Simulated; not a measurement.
The guess for TiC₃ was proposed by analogy with related compounds (P6/mmm, No. 191). Its size is a guess.

```cif
data_structure
_symmetry_space_group_name_H-M 'P6/mmm'
_symmetry_Int_Tables_number 191
_cell_length_a 4.7750
_cell_length_b 4.7750
_cell_length_c 4.5579
_cell_angle_alpha 90.000
_cell_angle_beta 90.000
_cell_angle_gamma 120.000
_cell_volume 90.00
loop_
_atom_site_label
_atom_site_type_symbol
_atom_site_symmetry_multiplicity
_atom_site_Wyckoff_symbol
_atom_site_fract_x
_atom_site_fract_y
_atom_site_fract_z
_atom_site_occupancy
Ti1 Ti 2 c 0.33333 0.66667 0.00000 1
C1 C 6 k 0.66667 0.00000 0.50000 1
```

Theory: DFT PBE, scalar-relativistic, plane waves, PAW. Cutoff 420 eV, Gaussian smearing, Γ-centred meshes. Cell and atoms relax first on a coarse mesh, the cell is then made exact in the group found at 0.06 to 0.08 Å, and last on a converged mesh; the steps can't lower the symmetry of their start. No spin polarisation.

A guess keeps its type if space group and coordination stay and the shape of the cell changes little (axis ratios within about 15 %, angles within 6°); the volume may change.

Question: Will the relaxed cell still be of the starting type?

Answer: It keeps its type. The symmetry stays P6/mmm (No. 191). The volume per atom shrinks by 27.1 %, from 11.3 to 8.2 Å³. The shortest distance goes from 1.59 Å (C–C) to 1.49 Å (C–C). The ratio c/a of the conventional cell changes by a factor of 0.88. Counting neighbours within 15 % of an atom's shortest distance, the start has C 3, Ti 15 and the end C 3, Ti 15.

The last run used a 12×12×8 mesh (in the run's order of axes) for its 8-atom cell and Gaussian smearing of 0.10 eV. A structure relaxed within its symmetry needn't be a true minimum. Another cell of the same search, in Pmma, lies 0.39 eV/atom lower, so this cell isn't the stable form at this level.

Wall times, where recorded: PBE single point (8 atoms), 3.4 s; PBE cell relaxation (3 runs, 8 to 16 atoms), 5.5 s to 3.9 min each. They ran on one thread of AMD EPYC 9R45 (Zen 5). Launch command: `dft run input.yaml --threads 1 --pin off --max-ram 2560MiB --backend cpu --events-out ev --progress --plain --runs-dir out`. Each time covers all that its run computed. The hosts were shared, so the times are rough. The program was a development build.
